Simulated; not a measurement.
Method: DFT PBE, scalar-relativistic, plane waves, PAW. Settings: cutoff 420 eV, Γ-centred meshes spaced at most about 0.3 Å⁻¹, and about 0.25 Å⁻¹ or finer for metals (2π included), Gaussian smearing. No spin polarisation.

Each guess is relaxed in cell and atoms at zero pressure, on a coarse mesh first where it starts far from rest and then on a converged one. The steps can't lower the symmetry of the start, but it can rise. Energies are static (0 K, no zero-point motion).

Two unrelaxed guesses for CsI2:

A.

```yaml
crystal:
  lattice:
    - [0.00000, 4.01156, 4.01156]
    - [4.01156, 0.00000, 4.01156]
    - [4.01156, 4.01156, 0.00000]
  atoms:
    - { symbol: Cs, position: [0.00000, 0.00000, 0.00000] }
    - { symbol: I, position: [0.25000, 0.25000, 0.25000] }
    - { symbol: I, position: [0.75000, 0.75000, 0.75000] }
```

B.

```yaml
crystal:
  lattice:
    - [-1.98183, 2.84539, 5.93568]
    - [1.98183, -2.84539, 5.93568]
    - [1.98183, 2.84539, -5.93568]
  atoms:
    - { symbol: Cs, position: [0.00000, 0.00000, 0.00000] }
    - { symbol: I, position: [0.33480, 0.33480, 0.00000] }
    - { symbol: I, position: [0.66520, 0.66520, 0.00000] }
```

**Question.** Which guess leads to the lower structure, and by how much?

**Answer.** B ends lower, by 112 meV/atom. A: Fm-3m at 43.0 Å³/atom → Fm-3m (fluorite type) at 60.7 Å³/atom; B: Immm at 44.6 Å³/atom → I4/mmm at 53.6 Å³/atom. Counting I atoms around Cs (those within 1.25 times the shortest such distance or 1.15 times the sum of covalent radii, 1.27 where that leaves under three), the end of A has Cs 8 and the end of B has Cs 10. End of A. Conventional cell: a = 8.996 Å. Around Cs lie 8 I at 3.90 Å; I has 4 Cs at 3.90 Å and 6 I at 4.50 Å. End of B. Conventional cell: a = 5.198 Å, c = 11.908 Å. Cs is surrounded by 8 I at 4.02 Å, 2 I at 4.33 Å and 4 Cs at 5.20 Å; I has 1 I at 3.25 Å, 4 Cs at 4.02 Å and 1 Cs at 4.33 Å.

Ends held by symmetry can be saddle points. Spin–orbit coupling, which can matter for I, is left out. In I4/mmm, Fm-3m an odd number of electrons in the primitive cell allows no gap without spin; a larger cell or a magnetic state could open one. A magnetic state wasn't ruled out in cells without spin, among them I4/mmm, Fm-3m.
